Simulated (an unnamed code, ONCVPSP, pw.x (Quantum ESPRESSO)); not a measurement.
**From atom to crystal: ONCV potential for germanium (Ge)**

```
Element                 : germanium (Ge)
Generator               : ONCVPSP 4.0.1.1 (patched build)
Type                    : optimised norm-conserving Vanderbilt (ONCV)
Functional              : PBE
Relativity              : scalar-relativistic
Frozen core             : [Ar] 3d10
Valence charge          : 4
Reference configuration : 4s1.75 4p2.25
Partial waves           : 4s: rc 1.35 bohr, ncon 3, nbas 7, qcut 3.8 1/bohr, 2 projectors, debl 0.9 Ha; 4p: rc 2.40 bohr, ncon 5, nbas 9, qcut 3.7 1/bohr, 2 projectors, debl 3.3 Ha; d scattering state at 0.4 Ha: rc 2.20 bohr, ncon 5, nbas 8, qcut 4 1/bohr, 2 projectors, debl 2.9 Ha
Local potential         : polynomial inside 1.15 bohr (lpopt 5, dvloc0 0 Ha)
Core correction         : Teter function, fcfact 5.5, rcfact 1.65
```

Atomic tests: cutoffs needed: 9.3 Ha and 32 Ha (the cutoffs (Ha) at which the residual kinetic energy of the hardest occupied pseudo-wave falls to 1 and 0.1 mHa per electron) The cutoffs count occupied waves only; projector 2 of the d channel, the hardest unoccupied one, needs 61 Ha at the loose tolerance.; ghost test: no bound ghost flagged; GHOST(+) flagged for s at 29.0 eV, p at 162.6 eV; largest excitation error: -324 meV (all-electron minus pseudo) for 4s2 4p0, out of 4 test configurations.

Crystal test: diamond Ge in pw.x 7.5, no spin, 8³ k-points, Fermi–Dirac smearing 0.01 Ry, cutoffs 75/300 Ry. The reference is all-electron LAPW (unnamed code) with the same functional, mesh and smearing; V0 and B0 come from Birch–Murnaghan fits to the pressures at five volumes. Errors are pseudo minus all-electron; Δ is the rms difference of the E(V) curves that follow from these fits, minima aligned, over ±6 % about the mean V0. Mesh and smearing are coarse, so the numbers serve the comparison and aren't converged zero-temperature values; the lattice is a test structure that the element need not adopt.

All-electron: a0 = 5.765 Å (V0 = 23.95 Å³/atom), B0 = 57.6 GPa.

Task: How far does the potential miss the all-electron equation of state?

Result: mean pressure error (GPa): +0.89; a0 (Å): 5.794; a0 error (%): +0.50; B0 error (%): +0.4; Δ (meV/atom): 4.5. This is a poor potential for the solid. The generator flags a localised state at positive energy (s at 29 eV).

```tsv
V (Å³/atom)	P all-electron (GPa)	P pseudo (GPa)
22.753	3.34	4.45
23.352	1.55	2.55
23.951	0.00	0.89
24.550	-1.34	-0.56
25.149	-2.50	-1.81
```

Task: At the middle volume, how do free energy and pressure move when the wave cutoff is lowered (ecutrho kept at four times it)?

Result:

```csv
cutoff (Ry),shift of F (meV/atom),shift of P (GPa)
34,+27.3,+0.09
45,+15.5,+0.22
60,+10.3,+0.08
```

The run at the middle volume (29 k-points, 7 iterations) took about 21 s on one core of a shared host (Neoverse-V1, 32 threads, 247 GiB, load 24).
